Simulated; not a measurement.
# Two states of GdHgS₂

```
CELL_PARAMETERS angstrom
8.27428 0.00000 0.00000
-2.06857 1.19429 6.84420
-2.06857 -3.58287 0.00000
ATOMIC_POSITIONS crystal
Hg 0.00000 0.00000 0.00000
Hg 0.50000 0.00000 0.00000
Gd 0.00000 0.50000 0.50000
Gd 0.50000 0.50000 0.50000
S 0.24472 0.73416 0.24472
S 0.74472 0.73416 0.24472
S 0.25528 0.26584 0.75528
S 0.75528 0.26584 0.75528
```

The numbers come from plane-wave PAW DFT: PBE, with U_eff = 3.53 eV on Gd f (all-electron-ortho-atomic projectors), 420 eV, 3×3×6 Γ-centred k points, fermi-dirac occupations (width 0.1 eV). Nothing was relaxed.

State A: Gd3 up, Gd4 up (collinear spin). State B: Gd3 up, Gd4 down (collinear spin).

Problem. Which state is lower, and how do they differ?

Solution. State A is lower by 1.7 meV an atom at zero smearing; in free energy at this smearing B lies +1.0 meV an atom from A. So small a gap isn't resolved on this mesh where a state is a metal.

```csv
state,free energy (meV/atom),largest moment in a small sphere (μB),net moment (μB/cell),gap on mesh (eV),pressure (GPa),largest force (eV/Å)
A,0.0,7.01,14.56,metal,-2.2,0.95
B,1.0,7.00,0.00,metal,-2.2,0.96
```

Origin: a known structure type with other elements, at an estimated volume, so it need not be a known compound. Caveats: another magnetic order, which this cell may not hold, can open a gap; the k mesh is coarse if the cell is a metal.

Of two timed runs behind this (inputs of 8 atoms), the shorter took 2.6 min of wall time and the longer 2.8 min, on one thread (processor not recorded). The program was a development build.
